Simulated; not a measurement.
**Hf₅Cl₂: start and end of a relaxation**

This trial cell of Hf₅Cl₂ was written down by chemical analogy (P-3m1, No. 164). Its size is a guess.

start:

Space group P-3m1 (No. 164). a = 3.200 Å, b = 3.200 Å, c = 16.600 Å, α = 90.00°, β = 90.00°, γ = 120.00°
```csv
atom,site,symmetry,x,y,z
Hf,2d,3m.,0.6667,0.3333,0.3048
Hf,1a,-3m.,0.0000,0.0000,0.0000
Hf,2d,3m.,0.6667,0.3333,0.8476
Cl,2d,3m.,0.3333,0.6667,0.4100
```

All numbers below come from an electronic-structure code, DFT PBE, scalar-relativistic, plane waves, PAW. Cutoff 420 eV, Gaussian smearing, Γ-centred meshes. Cell and atoms relax first on a coarse mesh, the cell is then made exact in the group found at 0.06 to 0.08 Å, and last on a converged mesh; the steps can't lower the symmetry of their start. No spin polarisation.

end:

Space group P-3m1 (No. 164). a = 3.253 Å, b = 3.253 Å, c = 17.964 Å, α = 90.00°, β = 90.00°, γ = 120.00°
```tsv
atom	site	symmetry	x	y	z
Hf	2d	3m.	0.6667	0.3333	0.2817
Hf	1a	-3m.	0.0000	0.0000	0.0000
Hf	2d	3m.	0.6667	0.3333	0.8563
Cl	2d	3m.	0.3333	0.6667	0.3833
```

The symmetry stays P-3m1 (No. 164). The volume per atom grows by 11.8 %, from 21.0 to 23.5 Å³. The shortest distance goes from 2.54 Å (Hf–Cl) to 2.62 Å (Hf–Cl).

```yaml
Volume_per_atom: 23.5 Å³
Density: 9.7 g/cm³
Energy_over_the_elements: −0.63 eV/atom
Gap_on_the_12×12×2_mesh_of_the_7-atom_cell: 0 eV (a metal)
```

The zero of energy is the elements' standard structures at the same level (Cl₂ as a molecule); no fitted shifts are applied.

The last run used Gaussian smearing of 0.10 eV. These runs have no spin–orbit coupling, which can matter for Hf. A later test with randomly moved atoms came back to the same energy, though modes that don't fit the test's cell weren't probed. Another cell of the same search, in P6_3/mmc, lies 62 meV/atom lower, so this cell isn't the stable form at this level.

Timing: 3 of the runs behind this (PBE cell relaxation; inputs of 7 to 14 atoms) took 14 s to 5.7 min of wall time each, on one thread of Intel Xeon 6975P-C (Granite Rapids). Launch command: `dft run input.yaml --threads 1 --pin off --max-ram 2560MiB --backend cpu --events-out ev --progress --plain --runs-dir out`. The hosts were shared with other jobs. The program was a development build.
